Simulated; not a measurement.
input.yaml

```yaml
crystal:
  lattice:
    - [0.0, 1.967957965, 1.967957965]
    - [1.967957965, 0.0, 1.967957965]
    - [1.967957965, 1.967957965, 0.0]
  atoms:
    - { symbol: Mo, position: [0.0, 0.0, 0.0] }
hamiltonian:
  xc: lda
  pseudopotentials:
    kind: paw
    paw:
      Mo: "pseudopotentials/Mo.paw"
basis:
  ecutwfc: 420
  fft_grid_basis: typed
kpoints:
  mp_grid: { grid: [23, 23, 23], shift: [0, 0, 0] }
magnetization:
  spin_polarized: false
scf:
  occupations: { method: fermi_dirac, width: 0.1 }
```

and its output:

```
Warning: the record states the generating functional pbe (its physics header spells it `PBE`), which answers neither for hamiltonian.xc's functional nor for the lda family's — results may be inconsistent (PPs are generated against a specific XC)
Engine: dft, aarch64-unknown-linux-gnu
Pseudopotentials: kind: paw
Pseudopotential: Mo, paw, valence charge 14, recommended cutoff 420 eV (normal) 
Functional definition: SPW92
  exchange = slater_x
  correlation = pw_c
Crystal: 1 atoms, lattice volume = 15.243 Å³
Basis set: ecut = 420 eV, 307 PW (Γ)
Bands: 11, of which v1, the nominal top of the filled ones, is band 7 counted from 1 (6 counted from 0)
Symmetry: 48 space group operations
Space group: Fm-3m (ITA 225), of the structure as read, at distance tolerance 2.5e-5 Å
k-points: 364 of 12167
Non-local potential: Mo, projectors of the file, l = 0: 3, l = 1: 2, l = 2: 2, l = 3: 1
PAW form: soft (Blöchl's): semilocal exchange-correlation on the pseudo side does not see the compensation charge
PAW frozen core: Mo, regenerated for the run's functional, and the local potential with it (the file was generated under x = pbe(κ = 0.804, μ = 0.2195149727645171), c = pbe(β = 0.06672455060314922))
PAW one-centre angular grid: Mo, 590 points (default); XC on 64 Gauss nodes
Initial density: superposition of atomic densities (neutral atoms: chi_scale 0, normalization atom), corrected by the library's trained network
Initial wavefunctions: pseudopotential atomic-orbital guess
Functional: x = slater, c = lda
SCF iter   1: F=—  HF=-4842.447968 eV  |F-HF|=—  |Δ(HF+E_count)|=         —  Δρ=7.06e-3  dr2=3.91e-3  ethr=1.77e-3  ⟨swp⟩=5.0  Hψ=23695  notcnv=0
SCF iter   2: F=—  HF=-4842.447047 eV  |F-HF|=—  |Δ(HF+E_count)|=   9.22e-4  Δρ=3.17e-3  dr2=3.66e-4  ethr=2.79e-5  ⟨swp⟩=1.7  Hψ=7602  notcnv=0
SCF iter   3: F=—  HF=-4842.447062 eV  |F-HF|=—  |Δ(HF+E_count)|=   1.48e-5  Δρ=9.54e-4  dr2=3.59e-5  ethr=2.62e-6  ⟨swp⟩=1.0  Hψ=3999  notcnv=0
SCF iter   4: F=—  HF=-4842.447063 eV  |F-HF|=—  |Δ(HF+E_count)|=   1.97e-6  Δρ=3.85e-5  dr2=1.05e-7  ethr=2.57e-7  ⟨swp⟩=1.0  Hψ=3999  notcnv=0
iter 5 did not close the SCF: its close was put off for the readings that it lacked (scf_convergence_deferred on its scf_iter line)
SCF iter   5: F=-4842.447063 eV  HF=-4842.447063 eV  |F-HF|=7.78e-9  |Δ(HF+E_count)|=   1.90e-8  Δρ=8.85e-6  dr2=8.70e-9  ethr=7.51e-10  ⟨swp⟩=2.0  Hψ=6611  notcnv=0
SCF iter   6: F=-4842.447063 eV  HF=-4842.447063 eV  |F-HF|=8.46e-11  |Δ(HF+E_count)|=   3.71e-9  Δρ=1.29e-6  dr2=1.06e-10  ethr=6.22e-11  ⟨swp⟩=1.0  Hψ=11466  notcnv=0
SCF 1 converged in 6 iterations: F = -4842.447063 eV  dr2 = 1.06e-10
SCF converged after 6 iterations
Free energy (F): -4842.447063 eV
Harris-Foulkes:  -4842.447063 eV  (|F-HF|=8.46e-11)
Internal energy: -4842.407146 eV  (E = F + TS)
E sigma→0 (E₀):  -4842.427104 eV
Entropy (-TS):   -0.039918 eV (-39.918 meV/atom)
Fermi energy:    21.008814 eV
--- Per-component energies (eV) ---
  E_band       = -47.864651
  E_kinetic    = 443.201169
  E_local      = -773.988780  (includes V_loc(G=0)·N_el)
  E_nonlocal   = 148.600491
  E_hartree    = 255.720693
  E_xc         = -182.843838
  E_vxc        = -229.216928  (∫ρ·V_xc dr)
  E_paw        = -3089.734290  (= ΣΔE_a)
  E_vpaw       = -147.901726  (= ΣTr[D̂ρ^β])
  E_aug_tail   = 0.000026  (compensation charges beyond the density's cutoff)
  E_ewald      = -1643.835433
  E_core_change = 0.472816  (= ΣΔE_core)
  E_smearing   = -0.039918  (= −TS)
  E_closure    = 0.000000  (closes the sum)
  Σ components = -4842.447063   (vs F -4842.447063, Δ=0.00e0)
```

The run behind this took 1.8 s of wall time on 2 threads of Arm Neoverse V1. The host was shared, and the program was a development build.
